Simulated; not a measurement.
Runs of the program on Au. The structure is cubic, space group Pm-3m (No. 221). The conventional cell has a = 2.748 Å, b = 2.748 Å, c = 2.748 Å, α = 90.00°, β = 90.00°, γ = 90.00°. Au (site symmetry m-3m) has 6 Au at 2.75 Å as nearest neighbours. The cell was built by a generator and needn't be a form met in nature.

| level | gap on the mesh (eV) | pressure (GPa) | relaxed volume (Å³/atom) |
| --- | --- | --- | --- |
| PBEsol+D4 | none | 0.0 | 19.14 |
| BLYP+D3(BJ) | none | 0.0 | 20.34 |
| revPBE+D3(BJ) | none | 0.0 | 19.73 |
| revPBE+D4 | none | 0.0 | 19.94 |
| PBEsol+D3(BJ) | none | 0.0 | (b) |
| RPBE+D3(BJ) | none | 0.0 | 17.26 |
| RPBE+D4 | none | 0.0 | (a) |

Alike in all rows: task relaxation of cell and atoms; potentials or basis built-in PAW; no spin polarisation; cell relaxed; k mesh 10 × 10 × 10; cutoff (eV) 420; smearing fermi-dirac 0.05 eV.

Problem. Estimate the missing entries.

Solution. (a) 19.86; (b) 18.87.

Caveats: the plane-wave basis is chosen anew once the cell has moved, so the energies of steps on either side of that aren't comparable; pairwise dispersion overbinds metals, which lowers pressure and volume; the PAW data sets come from PBE, with cores solved anew for the run's functional, which leaves a small shift of forces and pressure; the volume moved by over 15 % (some runs).

A k mesh can miss the band edges, and the runs leave out spin-orbit coupling on Au.

A gap of «none» marks a metal or a gap under the smearing width.

Runs at the PBE level aren't shown here.

Wall time of the runs: BLYP+D3(BJ) cell relaxation, 1.9 s; RPBE+D4 cell relaxation, 2 s; PBEsol+D4 cell relaxation, 2.1 s; revPBE+D3(BJ) cell relaxation, 2.1 s; revPBE+D4 cell relaxation, 2.1 s; RPBE+D3(BJ) cell relaxation, 2.2 s; PBEsol+D3(BJ) cell relaxation, 3.1 s. They ran on 2 threads of Intel Xeon 6975P-C (Granite Rapids). Each time covers all that its run computed. The hosts were shared with other jobs. The program was a development build.
